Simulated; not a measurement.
**A strain series on Na2Te (antifluorite): biaxial in x and y, z held**

Na2Te in the antifluorite structure, relaxed with r2SCAN in a PAW code, then strained (biaxial in x and y, z held; changes of length per length, axes as in the cell below) with the atoms relaxed again within the symmetry that is left. The symmetry is Fm-3m (No. 225, cubic); a = 7.278 Å in the conventional setting, 32.13 Å³ an atom. Around Te lie 8 Na at 3.15 Å; around Na lie 4 Te at 3.15 Å. No spin polarisation and no zero-point or thermal motion.

```xyz
3
Lattice="0.0000 3.6391 3.6391 3.6391 0.0000 3.6391 3.6391 3.6391 0.0000" Properties=species:S:1:pos:R:3 pbc="T T T"
Te    0.0000    0.0000    0.0000
Na    1.8195    1.8195    1.8195
Na    5.4586    5.4586    5.4586
```

Gaps are the least over each mesh (PBE 6×6×6, r2SCAN 6×6×6, HSE06 4×4×4 when unstrained) and the special points, which keep their unstrained names; stress is the change from the unstrained cell, compression positive.

```csv
strain (%),"gap, PBE (eV)","gap, r2SCAN (eV)","gap, HSE06 (eV)","edges, HSE06","in-plane stress, r2SCAN (GPa)","energy rise, r2SCAN (meV/atom)"
-1.3,2.149,2.735,2.954,Γ,+0.67,1.7
-0.71,2.121,2.705,2.923,Γ,+0.36,0.5
0.0,2.088,2.668,2.886,Γ,0.00,0.0
```

**Question.** Estimate the row for a strain of -1.55 %.

**Answer.**
```csv
strain (%),"gap, PBE (eV)","gap, r2SCAN (eV)","gap, HSE06 (eV)","edges, HSE06","in-plane stress, r2SCAN (GPa)","energy rise, r2SCAN (meV/atom)"
-1.55,2.160,2.748,2.967,Γ,+0.81,2.5
```

No spin-orbit coupling is included; it can move band edges with weight on the heavy atoms by tenths of an eV.

The meshes of the hybrids are coarse, so their gaps aren't converged to the digits shown.

Wall-clock times with 3 atoms in the input: PBE single point (4 runs), 1.3 to 2.6 s each; r2SCAN single point (4 runs), 3.1 to 6.3 s each; HSE06 single point (4 runs), 26 to 69 s each. They ran on 2 to 4 threads of Arm Neoverse N1 (where recorded). Launch command of the longest: `dft run input.yaml --threads 2 --pin off --max-ram 2211MiB --backend cpu --events-out ev --progress --plain --runs-dir out`. This isn't a like-for-like benchmark. Some hosts were shared with other jobs. The program was a development build.
